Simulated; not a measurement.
Ga₂PtCl₄: competing structures

Computed with DFT PBE, scalar-relativistic, plane waves, PAW. Settings: cutoff 420 eV, Γ-centred meshes spaced at most about 0.3 Å⁻¹, and about 0.25 Å⁻¹ or finer for metals (2π included), Gaussian smearing. No spin polarisation.

Formation energies are uncorrected and refer to the elements' standard structures at the same level (Cl₂ as a molecule).

All energies are static (0 K, no zero-point motion). The comparison covers the computed candidates alone. No dispersion correction is applied, so the spacing and binding between layers, chains or molecules are poorly described (P4/mmm, Amm2, I4/mmm), and this can change margins and order among such cells. These runs have no spin–orbit coupling, which can matter for Pt. Kohn–Sham gaps at this level usually fall short of measured ones.

Invented guesses were relaxed alike, and ends that match in structure were merged. ΔE counts from the first row. Coordination counts Cl atoms around Ga and Pt (those within 1.25 times the shortest such distance or 1.15 times the sum of covalent radii; a plus sign parts nearer from farther groups; the shortest distance is added where it is long for a bond). The ends were matched against large subsets of the Crystallography Open Database and the Materials Project, so a missing match doesn't prove that a structure is unreported.

```csv
#,reached from,type and space group,atoms,Å³/atom,coordination,ΔE (meV/atom),gap on mesh (eV),in databases
1,K2PdBr4 type (P4/mmm),P4/mmm (No. 123),7,27.9,"Ga 8 from 3.2 Å, Pt 4",0,1.10,no match
2,MnCu2Cl4 type (Amm2),Amm2 (No. 38),7,34.6,"Ga 1+2, Pt 4",96,0.32,no match
3,K2ZnF4 type (I4/mmm),I4/mmm (No. 139),7,26.3,"Ga 1+4 from 2.8 Å, Pt 6",125,0.00,no match
```

The lowest: Space group P4/mmm (No. 123), tetragonal, a = 6.982 Å, c = 4.010 Å. Ga is surrounded by 8 Cl at 3.18 Å (long contacts); Pt has 4 Cl at 2.32 Å; Cl has 1 Pt at 2.32 Å and 4 Ga at 3.18 Å. Its energy over the elements is −0.618 eV/atom. Whether it is stable depends on the other phases of the system, which aren't compared here. An observed structure of this formula, if there is one, may be missing.

```cif
data_structure
_symmetry_space_group_name_H-M 'P4/mmm'
_symmetry_Int_Tables_number 123
_cell_length_a 6.9816
_cell_length_b 6.9816
_cell_length_c 4.0101
_cell_angle_alpha 90.000
_cell_angle_beta 90.000
_cell_angle_gamma 90.000
_cell_volume 195.46
loop_
_atom_site_label
_atom_site_type_symbol
_atom_site_symmetry_multiplicity
_atom_site_Wyckoff_symbol
_atom_site_fract_x
_atom_site_fract_y
_atom_site_fract_z
_atom_site_occupancy
Ga1 Ga 2 e 0.50000 0.00000 0.50000 1
Pt1 Pt 1 a 0.00000 0.00000 0.00000 1
Cl1 Cl 4 j 0.23464 0.23464 0.00000 1
```

The second: Space group Amm2 (No. 38), orthorhombic, a = 4.483 Å, b = 10.643 Å, c = 10.165 Å. Ga is surrounded by 1 Cl at 2.53 Å and 2 Cl at 2.96 Å; Pt has 4 Cl at 2.32–2.33 Å; around Cl on a site of symmetry m lie 1 Pt at 2.32 Å and 2 Ga at 2.96 Å; Cl on a site of symmetry mm2 is surrounded by 2 Ga at 2.53 Å; 1 more site not described. Counting Cl atoms around Ga and Pt, the first has Ga 8 from 3.2 Å, Pt 4 and the second has Ga 1+2, Pt 4. Cells relaxed within their symmetry can be saddle points.

```
CELL_PARAMETERS angstrom
4.48292 0.00000 0.00000
0.00000 5.32158 5.08242
0.00000 -5.32158 5.08242
ATOMIC_POSITIONS crystal
Ga 0.50000 0.56675 0.99016
Ga 0.50000 0.99016 0.56675
Pt 0.00000 0.10202 0.10202
Cl 0.00000 0.32162 0.88578
Cl 0.50000 0.66423 0.66423
Cl 0.50000 0.03945 0.03945
Cl 0.00000 0.88578 0.32162
```

Some candidate types were left out of the draw beforehand, so a known form may be missing.
